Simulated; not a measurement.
Method: DFT PBE, scalar-relativistic, plane waves, PAW. Each cell gets a short relaxation within its symmetry: 420 eV, a coarse mesh through Γ, smearing of 0.15 eV, at most 16 steps to 0.08 eV/Å and 0.8 GPa. No spin polarisation. Energies are free energies per atom, good to about 0.1 eV/atom between metallic cells, end volumes are rough, and groups of ends are read at 0.1 Å.

Two unrelaxed guesses for BeZn3Se4:

A.

Space group P-4m2 (No. 115). a = 3.810 Å, b = 3.810 Å, c = 10.780 Å, α = 90.00°, β = 90.00°, γ = 90.00°
| atom | site | symmetry | x | y | z |
| --- | --- | --- | --- | --- | --- |
| Be | 1a | -4m2 | 0.0000 | 0.0000 | 0.0000 |
| Zn | 2f | 2mm. | 0.5000 | 0.5000 | 0.7600 |
| Zn | 1d | -4m2 | 0.0000 | 0.0000 | 0.5000 |
| Se | 2g | 2mm. | 0.5000 | 0.0000 | 0.8900 |
| Se | 2g | 2mm. | 0.5000 | 0.0000 | 0.3700 |

B.

Space group I-43m (No. 217). a = 7.154 Å, b = 7.154 Å, c = 7.154 Å, α = 90.00°, β = 90.00°, γ = 90.00°
| atom | site | symmetry | x | y | z |
| --- | --- | --- | --- | --- | --- |
| Be | 2a | -43m | 0.0000 | 0.0000 | 0.0000 |
| Zn | 6b | -42.m | 0.0000 | 0.0000 | 0.5000 |
| Se | 8c | .3m | 0.3249 | 0.3249 | 0.3249 |

**Question.** Which is lower as given, and which after relaxing?

**Answer.** As given, A is lower by 0.50 eV/atom. Relaxed, A is lower by 0.43 eV/atom, so the order holds. A goes from P-4m2 at 19.6 Å³/atom to P-4m2 at 21.9 Å³/atom and gains 0.07 eV/atom. B goes from I-43m at 22.9 Å³/atom to I-43m at 18.6 Å³/atom and gains 0.15 eV/atom. The closest pair in A goes from Be–Se at 2.24 Å to Be–Se at 2.31 Å. The closest pair in B goes from Be–Se at 2.17 Å to Be–Se at 2.21 Å. At the end: counting Se atoms around Be and Zn (those within 1.25 times the shortest such distance or 1.15 times the sum of covalent radii; a plus sign parts nearer from farther groups), A has Be 4, Zn 4 and B has Be 4, Zn 4+4.

Run times: of two of the runs behind this (PBE cell relaxation; inputs of 8 atoms), the shorter took 26 s of wall time and the longer 31 s, on one thread of Intel Xeon at 2.7 GHz. Launch command: `dft run input.yaml --threads 1 --pin off --max-ram 2560MiB --backend cpu --events-out ev --progress --plain --runs-dir out`. The hosts were shared with other jobs. The program was a development build.
